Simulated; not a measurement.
**Structures of Ca3Ru: which is lowest?**

Plane-wave DFT with scalar-relativistic PAW potentials, cutoff 420 eV, Γ-centred meshes chosen by cell and gap, Gaussian smearing with energies taken to zero width. Every cell was relaxed (cell and atoms) in a run of its own, within the symmetry of its start. Functional: PBE.

Relaxed structures (starts from databases or built by putting these elements on another compound's sites):
A. Fm-3m, 4 atoms in the computed cell, a = 7.476 Å; sites (symmetry × multiplicity) Ca -43m × 8 + m-3m × 4, Ru m-3m × 4; start: built
B. P6_3/mmc, 8 atoms in the computed cell, a = 7.147 Å, c = 4.930 Å; sites (symmetry × multiplicity) Ca mm2 × 6, Ru -6m2 × 2; start: built
C. Pm-3m, 4 atoms in the computed cell, a = 4.741 Å; sites (symmetry × multiplicity) Ca 4/mm.m × 3, Ru m-3m × 1; start: built

Rank them by energy. Could pressure change the order?

| structure | group | E − E(lowest) (meV/atom) | V (Å³/atom) | gap on mesh (eV) |
| --- | --- | --- | --- | --- |
| B | P6_3/mmc | 0.0 | 27.26 | 0.00 |
| A | Fm-3m | 24.4 | 26.12 | 0.00 |
| C | Pm-3m | 84 | 26.63 | 0.00 |

B is lowest, 24 meV/atom under A. A is denser by 1.14 Å³/atom, so pressure favours it: ΔE/ΔV, with ΔE in eV and 1 eV/Å³ = 160.2 GPa, gives about 3.4 GPa for equal enthalpy if both cells were rigid, a rough figure since the two compress differently. Other structures may lie lower than all of these, and vibrations aren't counted.

Time and hardware: 3 timed runs behind this (PBE cell relaxation; inputs of 4 to 8 atoms) needed 40 s to 3.6 min of wall time each, on one thread of Arm Neoverse N1. Launch command: `dft run input.yaml --threads 1 --pin off --max-ram 2560MiB --backend cpu --events-out ev --progress --plain --runs-dir out`. The hosts were shared with other jobs. The program was a development build.
